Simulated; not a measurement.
GdSi in the FeB-type structure

Method: PBE, scalar-relativistic; collinear spin; PAW, 420 eV, Γ-centred 4×8×6 mesh, 0.05 eV Gaussian smearing; PAW files: the program's generated set soft_2.

```cif
data_structure
_symmetry_space_group_name_H-M 'P 1'
_symmetry_Int_Tables_number 1
_cell_length_a 7.9879
_cell_length_b 3.8790
_cell_length_c 5.7615
_cell_angle_alpha 90.000
_cell_angle_beta 90.000
_cell_angle_gamma 90.000
_cell_volume 178.52
loop_
_atom_site_label
_atom_site_type_symbol
_atom_site_fract_x
_atom_site_fract_y
_atom_site_fract_z
_atom_site_occupancy
Gd1 Gd 0.82068 0.25000 0.11480 1
Gd2 Gd 0.32068 0.25000 0.38520 1
Gd3 Gd 0.17932 0.75000 0.88520 1
Gd4 Gd 0.67932 0.75000 0.61480 1
Si1 Si 0.96415 0.25000 0.62544 1
Si2 Si 0.46415 0.25000 0.87456 1
Si3 Si 0.03585 0.75000 0.37456 1
Si4 Si 0.53585 0.75000 0.12544 1
```

The start was a prototype's sites filled with these elements; the Crystallography Open Database holds the compound in this structure.

Magnetic state: ferromagnetic, site spin moments Gd 7.05 μB.

Which orbitals carry the states at the Fermi level, and how many states are there?

Within 0.1 eV of it: Gd 5d 65 %, Si 3p 17 %, Gd 4f 13 % (shares among the projected shells). The density of states at the Fermi level is about 6.4 states/eV per cell, averaged over 0.3 eV.

Density of states (tetrahedra, averaged over 0.4 eV; states/eV per cell of 8 atoms; energy in eV from the Fermi level; projections on Löwdin-orthogonalised atomic orbitals, summed over sites):

```csv
E,total,Gd 4f up,Gd 4f down,Gd 5d up,Si 3p,Gd 5d down
-7.65,0.8,0.0,0.0,0.1,0.2,0.1
-7.25,1.2,0.0,0.0,0.1,0.2,0.1
-6.85,1.1,0.0,0.0,0.1,0.2,0.1
-6.45,1.2,0.0,0.0,0.1,0.2,0.1
-6.05,2.8,0.1,0.0,0.4,0.5,0.2
-5.65,2.8,0.0,0.0,0.2,0.6,0.4
-5.25,0.2,0.0,0.0,0.0,0.0,0.0
-4.85,0.0,0.0,0.0,0.0,0.0,0.0
-4.45,70.0,68.6,0.0,0.3,0.8,0.0
-4.05,2.4,0.5,0.0,0.3,1.1,0.1
-3.65,4.4,0.3,0.0,0.4,2.5,0.4
-3.25,3.7,0.1,0.0,0.5,2.2,0.3
-2.85,4.4,0.1,0.0,0.6,2.6,0.5
-2.45,5.2,0.1,0.1,0.7,3.3,0.6
-2.05,8.1,0.1,0.1,1.5,4.7,1.0
-1.65,5.8,0.0,0.1,1.4,3.1,0.8
-1.25,4.6,0.0,0.1,1.0,2.0,1.1
-0.85,3.8,0.0,0.1,2.0,0.9,0.5
-0.45,3.7,0.0,0.1,1.9,0.6,0.7
-0.05,6.3,0.0,0.7,1.7,1.0,2.2
0.35,6.8,0.0,2.8,1.4,0.6,1.6
0.75,60.1,0.0,56.0,1.1,0.6,1.5
1.15,10.9,0.0,7.1,1.4,0.6,1.4
1.55,4.6,0.0,0.8,1.7,0.6,1.2
1.95,5.2,0.0,0.5,2.1,0.7,1.2
2.35,6.0,0.0,0.3,2.6,0.8,1.4
2.75,6.3,0.0,0.2,2.0,0.9,1.9
3.15,8.2,0.0,0.2,2.7,1.1,2.4
3.55,7.4,0.0,0.1,2.8,0.9,1.9
3.95,7.5,0.0,0.1,2.4,1.1,2.3
4.35,8.0,0.0,0.1,2.4,1.2,2.6
4.75,8.1,0.0,0.1,2.7,1.3,2.2
5.15,7.6,0.0,0.0,2.0,1.5,2.2
5.55,7.5,0.0,0.0,1.4,1.5,2.5
5.95,7.7,0.0,0.0,1.2,1.6,2.6
```

Without a U the 4f levels of Gd lie too near the Fermi level, so their share of the states there, and what hangs on it, is overstated. Scalar-relativistic only: spin–orbit splittings of the heavy atoms' levels are missing. The run wasn't fully tested for a lower electronic state. Site moments are of spin, integrated over atomic spheres.

The run behind this (8 atoms in its input, 3 SCF iterations) took 3.1 min (wall time) on 4 threads of Arm Neoverse V1, with a peak memory of 3 GiB. The command was `dft run input.yaml --threads 4 --pin off --max-ram 8192MiB --backend cpu --events-out ev --progress --plain --runs-dir out`. The host was shared, and the program was a development build.
